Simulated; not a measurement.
## YP (zincblende structure)

The computed numbers are results of PBEsol, scalar-relativistic (no spin polarisation) in a plane-wave PAW code at 420 eV, 8×8×8 k-mesh, Gaussian smearing of 0.05 eV; PAW files: the program's generated set soft_2.

```cif
data_structure
_symmetry_space_group_name_H-M 'F-43m'
_symmetry_Int_Tables_number 216
_cell_length_a 6.2239
_cell_length_b 6.2239
_cell_length_c 6.2239
_cell_angle_alpha 90.000
_cell_angle_beta 90.000
_cell_angle_gamma 90.000
_cell_volume 241.10
loop_
_atom_site_label
_atom_site_type_symbol
_atom_site_symmetry_multiplicity
_atom_site_Wyckoff_symbol
_atom_site_fract_x
_atom_site_fract_y
_atom_site_fract_z
_atom_site_occupancy
Y1 Y 4 a 0.00000 0.00000 0.00000 1
P1 P 4 d 0.25000 0.25000 0.75000 1
```

The start was a prototype's sites filled with these elements. The Crystallography Open Database lists the compound in space group Fm-3m (rock salt), so this is a trial structure.

The cell is relaxed to zero pressure at this level.

The run used a cell of 2 atoms; the mesh refers to it.

```
Volume                                                : 30.14 Å³/atom
Band gap                                              : 1.51 eV
Smallest direct gap                                   : 1.51 eV
Formation energy from the elements (0 K, uncorrected) : -1.05 eV/atom
Bulk modulus (Birch–Murnaghan)                        : 59 GPa
Pressure derivative B0′                               : 3.7
Shear modulus (Hill)                                  : 6.5 GPa
Young's modulus                                       : 18.8 GPa
Poisson's ratio                                       : 0.45
Elastically stable                                    : yes
```

Formal charges Y³⁺, P³⁻ balance and leave closed shells on every ion, so a band insulator is expected, and the gap is 1.51 eV.

Within 0.6 eV of the edges the projected states are 74 % P 3p at the top of the valence band and 90 % Y 4d at the bottom of the conduction band. The valence edge mixes anion p with metal states, so the bond is partly covalent and the gap isn't a plain transfer from P to Y.

Kohn–Sham gaps of semilocal functionals lie under measured ones, often by a third or more.

Wall times with 2 atoms in the input, where recorded: PBEsol single point (5 runs), 1.3 to 6.8 s each; PBEsol elastic-constant run, 30 s. They ran on 4 threads (processor not recorded). Launch command: `dft run input.yaml --threads 4 --pin off --max-ram 4096MiB --backend cpu --events-out ev --progress --plain --runs-dir out`. Each time covers all that its run computed. The program was a development build.
